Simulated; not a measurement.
What DFT gives for Li2SiPbS4

```
CELL_PARAMETERS angstrom
0.09204 6.35354 7.72715
3.22657 -3.13936 3.87077
3.30566 3.22493 -3.86536
ATOMIC_POSITIONS crystal
Li 0.38337 0.88690 0.12635
Li 0.86300 0.35161 0.60556
Li 0.12351 0.61673 0.37067
Li 0.64570 0.16067 0.90704
Pb 0.25130 0.30009 0.78855
Pb 0.75188 0.77327 0.26156
Si 0.98935 0.02196 0.99180
Si 0.49020 0.51469 0.49765
S 0.18775 0.19046 0.18133
S 0.65658 0.72188 0.68482
S 0.32805 0.71856 0.66453
S 0.83728 0.19224 0.20592
S 0.48292 0.55336 0.18787
S 0.99280 0.02408 0.65451
S 0.02545 0.65412 0.00345
S 0.50757 0.13479 0.47672
```

The numbers come from plane-wave PAW DFT: PBE, no spin polarisation, 420 eV, 2×4×4 (shifted by 0.5, 0, 0 steps) k points, fermi-dirac occupations (width 0.1 eV). Nothing was relaxed.

(1) Which orbitals make up the band edges?

(2) What is the band gap?

(3) Is the cell too large or too small?

(4) Where is the largest force?

(5) What is the formation energy?

(6) How is the charge shared?

Origin: a strained cell with displaced atoms, so it need not be a known compound. Caveats: an odd or shifted mesh can miss the band edges, so this level's true gap may be smaller; no spin-orbit coupling, which can shift this gap by tenths of an eV; atoms or cell far from equilibrium.

Answers

(1) Within 0.7 eV of the edges, the states project mainly on S p (90 %) below the gap and on Pb p (63 %) and S p (14 %) above it.

(2) The gap on the k mesh is 2.14 eV; the mesh may miss the band edges, so the true gap of this level can be smaller.

(3) The pressure is 5.4 GPa (compression positive), so with the atoms held at these fractions the cell would first expand; the forces are large, so a full relaxation may end otherwise. The principal stresses 1.3, 6.3, 8.5 GPa differ, so its shape would change too.

(4) The largest is on S13: 4.49 eV/Å, components (-3.60, -1.64, 2.12). It makes 154° with the line to a nearest neighbour, Si8 at 1.96 Å, pointing away from it.

(5) -0.81 eV an atom against the elements' usual phases (free molecules for gases, crystals otherwise, with no correction for O₂ or N₂), so it is bound against them; other compounds may still compete. Relaxing would lower it.

(6) Bader charges in e: Li +0.87, Si +2.56 to +2.69, Pb +1.03 to +1.06, S -1.43 to -1.25. In the mean Si gives up most and S takes most.

Run time: the run behind this (16 atoms in its input) took 2.7 min (wall time) on 2 threads (processor not recorded). Launch command: `dft run input.yaml --threads 2 --pin off --max-ram 2560MiB --backend cpu --events-out ev --progress --plain --runs-dir out`. The program was a development build.
